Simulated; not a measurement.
## Structures of LiSbO3: which is lowest?

Plane-wave DFT with scalar-relativistic PAW potentials, cutoff 420 eV, Γ-centred meshes chosen by cell and gap, Gaussian smearing with energies taken to zero width. Every cell was relaxed (cell and atoms) in a run of its own, within the symmetry of its start. Functional: PBE.

Relaxed structures (starts from databases or built by putting these elements on another compound's sites):
A. R-3c, 10 atoms in the computed cell, a = 5.357 Å, c = 13.503 Å; sites (symmetry × multiplicity) Li -3. × 6, Sb 32 × 6, O .2 × 18; start: built
B. R3c, 10 atoms in the computed cell, a = 5.189 Å, c = 13.727 Å; sites (symmetry × multiplicity) Li 3. × 6, Sb 3. × 6, O 1 × 18; start: built
C. P6_3/mmc, 10 atoms in the computed cell, a = 5.615 Å, c = 5.472 Å; sites (symmetry × multiplicity) Li -6m2 × 2, Sb -3m. × 2, O mm2 × 6; start: built

Problem. Rank them by energy. Could pressure change the order?

Solution.
| structure | group | E − E(lowest) (meV/atom) | V (Å³/atom) | gap on mesh (eV) |
| --- | --- | --- | --- | --- |
| B | R3c | 0.0 | 10.67 | 1.86 |
| A | R-3c | 372 | 11.19 | 0.67 |
| C | P6_3/mmc | 458 | 14.94 | 1.66 |

B is lowest, 372 meV/atom under A. The lowest is also the densest of these, so pressure wouldn't bring one of the others in at first order. Other structures may lie lower than all of these, and vibrations aren't counted.

Spin-orbit coupling is left out, which matters for the bands of heavy elements.

Run times: 3 timed runs behind this (PBE cell relaxation; inputs of 10 atoms) took 57 to 83 s of wall time each, on one thread of various AMD EPYC and Arm Neoverse processors. Launch command: `dft run input.yaml --threads 1 --pin off --max-ram 2560MiB --backend cpu --events-out ev --progress --plain --runs-dir out`. The hosts were shared, so the times are rough. The program was a development build.
